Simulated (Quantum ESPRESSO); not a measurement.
**IrRu: Wannier functions under several settings**

```
Ru Ir
1.0
     2.75769    0.00000    0.00000
     0.00000    2.75769    0.00000
     0.00000    0.00000    3.89974
Ru Ir
1 1
Direct
  0.00000 0.00000 0.00000
  0.50000 0.50000 0.50000
```

The cell was built by a generator and needn't be a form met in nature.

All runs used Quantum ESPRESSO 7.5; potentials GBRV 1.5 PBEsol; k mesh 8 × 8 × 6; given cell; no spin polarisation; cutoff 612 eV; occupations fermi-dirac, width 0.05 eV.

```csv
level,start,Wannier mesh,spread a function (Å²),RMS miss of the bands (meV)
PBEsol,atomic projections with disentanglement,6 × 6 × 4,?,?
PBEsol,"atomic projections with disentanglement, not minimised",6 × 6 × 4,1.77,56
PBEsol,SCDM with an erfc weight,6 × 6 × 4,2.75,84
```

Question: What stands in the row left open?

Answer: Spread a function 1.25 Å²; RMS miss of the bands 8 meV.

Caveats: the Wannier minimisation didn't converge (some runs).

For the row left open. Caveat: the Wannier minimisation didn't converge.

Cost: 3 timed runs behind this (inputs of 2 atoms) needed 87 s to 1.9 min of wall time each, on one thread of AMD EPYC 9R45 (Zen 5). The hosts were shared with other jobs, which can slow a run.
